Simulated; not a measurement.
Level of theory: DFT PBE, scalar-relativistic, plane waves, PAW. All cells share a 420 eV cutoff and Γ-centred k meshes spaced at most about 0.3 Å⁻¹ (about 0.25 or finer for metals, 2π included). No spin polarisation in the final relaxations.

Formation energies are uncorrected and refer to the elements' standard structures at the same level (O₂ as a molecule).

A relaxed structure of CdO has 16.92 Å³/atom, −1.00 eV/atom against the elements, no gap on its mesh:

```cif
data_structure
_symmetry_space_group_name_H-M 'P 1'
_symmetry_Int_Tables_number 1
_cell_length_a 3.6460
_cell_length_b 3.6460
_cell_length_c 11.7559
_cell_angle_alpha 90.000
_cell_angle_beta 90.000
_cell_angle_gamma 120.000
_cell_volume 135.34
loop_
_atom_site_label
_atom_site_type_symbol
_atom_site_fract_x
_atom_site_fract_y
_atom_site_fract_z
_atom_site_occupancy
Cd1 Cd 0.66667 0.33333 0.84467 1
Cd2 Cd 0.33333 0.66667 0.34467 1
Cd3 Cd 0.00000 0.00000 0.59494 1
Cd4 Cd 0.00000 0.00000 0.09494 1
O1 O 0.66667 0.33333 0.65542 1
O2 O 0.33333 0.66667 0.15542 1
O3 O 0.00000 0.00000 0.40497 1
O4 O 0.00000 0.00000 0.90497 1
```

Q: Predict cell, energy and gap of ZnO with the same space group and Wyckoff sites.

A: ZnO has a = 3.272 Å, c = 10.630 Å: 12.32 Å³/atom, −1.420 eV/atom against the elements, a gap of 0.69 eV on its mesh. The volume per atom changes by -27.2 % and the formation energy by -0.42 eV/atom (from unrounded values). The gap opens. Covalent radii: Cd 1.44 Å, Zn 1.22 Å; electronegativities 1.69 and 1.65. The cell follows the size of the atom. Zn on its first site has 4 O at 2.00 Å; around Zn on its second site lie 4 O at 2.00–2.01 Å; O on its first site has 4 Zn at 2.00 Å; O on its second site has 4 Zn at 2.00–2.01 Å.

```
Zn O
1.0
     3.27181    0.00000    0.00000
    -1.63591    2.83347    0.00000
     0.00000    0.00000   10.63000
Zn O
4 4
Direct
  0.66667 0.33333 0.84410
  0.33333 0.66667 0.34410
  0.00000 0.00000 0.59431
  0.00000 0.00000 0.09431
  0.66667 0.33333 0.65592
  0.33333 0.66667 0.15592
  0.00000 0.00000 0.40568
  0.00000 0.00000 0.90568
```

The two cells were relaxed from separate starts that ended on the same group and sites; neither need be the stable form of its compound. Kohn–Sham gaps at this level usually fall short of measured ones. The zero gap of CdO P6_3mc may come from the functional, which often closes small gaps.

Cost: of two of the runs behind this (PBE cell relaxation; inputs of 8 atoms), the shorter took 44 s of wall time and the longer 1.7 min, on one thread of Arm Neoverse V1 or Intel Xeon 6975P-C (Granite Rapids). Launch command: `dft run input.yaml --threads 1 --pin off --max-ram 2560MiB --backend cpu --events-out ev --progress --plain --runs-dir out`. The hosts were shared, and the program was a development build.
